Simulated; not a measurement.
# Two states of VF$_{2}$

```yaml
crystal:
  lattice:
    - [4.93092, 0.00000, 0.00000]
    - [0.00000, 4.93092, 0.00000]
    - [0.00000, 0.00000, 3.24135]
  atoms:
    - { symbol: V, position: [0.00000, 0.00000, 0.00000] }
    - { symbol: V, position: [0.50000, 0.50000, 0.50000] }
    - { symbol: F, position: [0.30400, 0.30400, 0.00000] }
    - { symbol: F, position: [0.69600, 0.69600, 0.00000] }
    - { symbol: F, position: [0.80400, 0.19600, 0.50000] }
    - { symbol: F, position: [0.19600, 0.80400, 0.50000] }
```

Single point with PBE, with U_eff = 5.96 eV on V d (all-electron-ortho-atomic projectors). Cutoff 420 eV, PAW datasets, 5×5×7 Γ-centred k mesh, fermi-dirac filling (width 0.1 eV).

State A: V1 down, V2 up (collinear spin). State B: V1 up, V2 up (collinear spin).

Task: Compare the two self-consistent states.

Result: They are level within 1 meV an atom.

```csv
state,free energy (meV/atom),largest moment in a small sphere (μB),net moment (μB/cell),gap on mesh (eV),pressure (GPa),largest force (eV/Å)
A,0.0,2.31,0.00,4.25,3.6,0.02
B,0.6,2.32,6.00,3.26,3.6,0.03
```

Origin: a known structure type with other elements, at an estimated volume, so it need not be a known compound. Caveats: an odd or shifted mesh can miss the band edges, so this level's true gap may be smaller.

Of two timed runs behind this (inputs of 6 atoms), the shorter needed 54 s of wall time and the longer 2.3 min, on one thread (processor not recorded). The program was a development build.
